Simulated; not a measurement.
Input and output of a one-shot G0W0 calculation on ZnCdSe2 as one 4-atom ordering (P3m1) on the wurtzite lattice (a plane-wave code, G0W0@PBE with 307 empty bands, a screening cutoff of 120 eV and a 6×6×2 mesh). The geometry is the r2SCAN minimum.

The input:
```yaml
crystal:
  lattice:
    - [4.1543431664, 0.0, 0.0]
    - [-2.0771715832, 3.5977667182, 0.0]
    - [0.0, 0.0, 6.8821838213]
  atoms:
    - { symbol: Zn, position: [0.3333333333, 0.6666666667, -0.0011288016] }
    - { symbol: Cd, position: [0.6666666667, 0.3333333333, 0.5058625955] }
    - { symbol: Se, position: [0.3333333333, 0.6666666667, 0.3549225747] }
    - { symbol: Se, position: [0.6666666667, 0.3333333333, 0.8903436314] }
kpoints:
  mp_grid: { grid: [6, 6, 2] }
hamiltonian:
  xc: pbe
scf:
  occupations: { method: fixed }
gw:
  n_empty_bands: 307
  ecut_chi: 120
  qp_bands: [v2, c2]
  qp_kpoints: band_edges
  screening: { model: contour_deformation }
```

Run as `dft run input.yaml --threads 2 --pin off --max-ram 2211MiB --backend cpu --events-out ev --progress --plain --runs-dir out`. Wall time 18 min on 2 threads of Arm Neoverse N1 (shared host), load about 0.8 per core; peak host memory 1.1 GiB.

The log, with set-up remarks and timings taken out:
```
Pseudopotential: Zn, paw, valence charge 12, recommended cutoff 420 eV (normal)
Pseudopotential: Cd, paw, valence charge 20, recommended cutoff 420 eV (normal)
Pseudopotential: Se, paw, valence charge 16, recommended cutoff 420 eV (normal)
Functional definition: PBE
Crystal: 4 atoms, lattice volume = 102.864 Å³
Basis set: ecut = 420 eV, 1985 PW (Γ)
Bands: 39, of which v1, the nominal top of the filled ones, is band 32 counted from 1 (31 counted from 0)
Symmetry: 6 space group operations
Space group: P3m1 (ITA 156)
k-points: 14 of 72 (time reversal used)
SCF 1 converged in 7 iterations: F = -22514.199573 eV  dr2 = 7.38e-8
SCF converged after 7 iterations
Free energy (F): -22514.199573 eV
Fermi energy:    7.118677 eV
--- Band table (eV; the first three rows and the last of 14) ---
  k-point 0: bands = […, 2.2535, 6.1561, 6.1561, 6.8659, 7.1187, 7.1187, 7.8349, 9.4265, 12.7732, 12.7732, …]
  k-point 1: bands = […, 4.0263, 4.2141, 6.3611, 6.3611, 6.8700, 6.8700, 9.1911, 10.0123, 12.3286, 12.9888, …]
  k-point 2: bands = […, 2.4355, 4.9671, 5.6885, 5.8234, 6.7213, 6.9214, 9.1723, 10.3441, 12.2449, 13.1976, …]
  k-point 13: bands = […, 2.3831, 2.9305, 4.1597, 4.6653, 5.7235, 5.8767, 10.6186, 10.8180, 12.5559, 13.1646, …]
--- G₀W₀: contour deformation, 8 samples at zero and on the imaginary axis and 1 off it, 72 q-points, 307 empty bands' worth ---
    ik  band        ε_KS         Σx   Σc(E_QP)       V_xc       Z   E_QP_lin       E_QP  E_QP is
     0    31      7.1187   -20.1355     1.9404   -17.6062  0.7337     6.4896     6.5298  root
     0    32      7.1187   -20.1355     1.9404   -17.6062  0.7337     6.4896     6.5298  root
     0    33      7.8349    -9.5539    -3.5243   -13.2588  0.7630     8.0173     8.0155  root
     0    34      9.4265    -8.7162    -3.8313   -12.7437  0.7597     9.6250     9.6227  root
     1    31      6.8700   -19.4442     2.0153   -16.8260  0.7319     6.2225     6.2671  root
     1    32      6.8700   -19.4442     2.0153   -16.8260  0.7319     6.2225     6.2671  root
     1    33      9.1911    -9.0804    -3.8162   -13.1325  0.7550     9.4304     9.4269  root
     1    34     10.0123    -9.2089    -3.8802   -13.2905  0.7570    10.2161    10.2137  root
     2    31      6.7213   -20.1641     2.1517   -17.3806  0.7306     6.0347     6.0895  root
     2    32      6.9214   -19.9428     2.0219   -17.3142  0.7321     6.2691     6.3147  root
     2    33      9.1723   -10.5592    -3.4799   -14.2000  0.7513     9.3347     9.3332  root
     2    34     10.3441    -8.9257    -4.0248   -13.1834  0.7503    10.5806    10.5771  root
     3    31      6.0707   -19.8043     2.3331   -16.7989  0.7256     5.3207     5.3984  root
     3    32      6.6058   -19.1568     2.1006   -16.4343  0.7296     5.9325     5.9838  root
     3    33     10.1543    -9.3558    -4.0326   -13.6565  0.7463    10.4272    10.4223  root
     3    34     10.6247    -9.6555    -4.0761   -13.9804  0.7455    10.8776    10.8734  root
     4    31      6.0687   -19.1377     2.2684   -16.2092  0.7255     5.3386     5.4085  root
     4    32      6.5316   -19.5029     2.1705   -16.6976  0.7285     5.8405     5.8968  root
     4    33     10.0355    -8.9381    -3.9551   -13.1158  0.7500    10.2611    10.2580  root
     4    34     10.5336    -8.2348    -3.9846   -12.3919  0.7549    10.7079    10.7061  root
     5    31      5.5898   -18.3025     2.3973   -15.2326  0.7195     4.8376     4.9172  root
     5    32      6.1306   -18.6520     2.2626   -15.7387  0.7243     5.4155     5.4799  root
     5    33      9.9654    -8.1691    -3.8832   -12.2110  0.7553    10.1255    10.1240  root
     5    34     10.4646    -8.3161    -3.9710   -12.4611  0.7547    10.6405    10.6387  root
     6    31      5.5126   -18.5085     2.4393   -15.3862  0.7202     4.7406     4.8297  root ?
     6    32      6.3454   -19.2705     2.2312   -16.3938  0.7269     5.6383     5.6999  root
     6    33     10.0749    -8.1272    -3.8842   -12.1722  0.7546    10.2371    10.2356  root
     6    34     10.5300    -8.6055    -4.0234   -12.8389  0.7544    10.7428    10.7400  root
     7    31      5.6174   -18.3502     2.3735   -15.3102  0.7198     4.8763     4.9509  root
     7    32      5.9130   -18.4099     2.3347   -15.4136  0.7221     5.1801     5.2514  root
     7    33      9.7310    -7.9495    -3.8157   -11.8922  0.7586     9.8590     9.8581  root
     7    34     10.0387    -8.1805    -3.8452   -12.1678  0.7593    10.1819    10.1807  root
    13    31      5.7235   -19.0571     2.4210   -15.9604  0.7220     4.9663     5.0477  root
    13    32      5.8767   -18.4095     2.2845   -15.4707  0.7224     5.1561     5.2225  root
    13    33     10.6186    -8.7298    -4.1797   -13.1596  0.7499    10.8730    10.8688  root
    13    34     10.8180    -8.0549    -4.1279   -12.4015  0.7506    11.0398    11.0367  root
```

The rows of the band table are 0: (0, 0, 0) = Γ, 1: (0, 0, -1/2) = A, 2: (0, 1/6, 0), 13: (1/3, 1/3, -1/2) = H.

The points are ik 0 = (0, 0, 0) (Γ), ik 1 = (0, 0, -1/2) (A), ik 2 = (0, 1/6, 0), ik 3 = (0, 1/6, -1/2), ik 4 = (0, 1/3, 0), ik 5 = (0, 1/3, -1/2), ik 6 = (0, -1/2, 0) (M), ik 7 = (0, -1/2, -1/2) (L), ik 13 = (1/3, 1/3, -1/2) (H); band 32 is the last filled one.

The quasiparticle gap on this mesh is 1.49 eV (direct at Γ), against 0.72 eV from PBE: +0.77 eV. Renormalisation factors Z lie between 0.72 and 0.76. G0W0 values are finite-basis, finite-mesh values.

No spin polarisation. The prototype was imposed, so other structures may be more stable.

Spin-orbit coupling is left out.

For so narrow a gap this mesh doesn't settle the screening, and the bands and cutoff are finite.

With a shallow d shell on the cation, G0W0 converges slowly in bands and cutoff, so these values are in doubt.
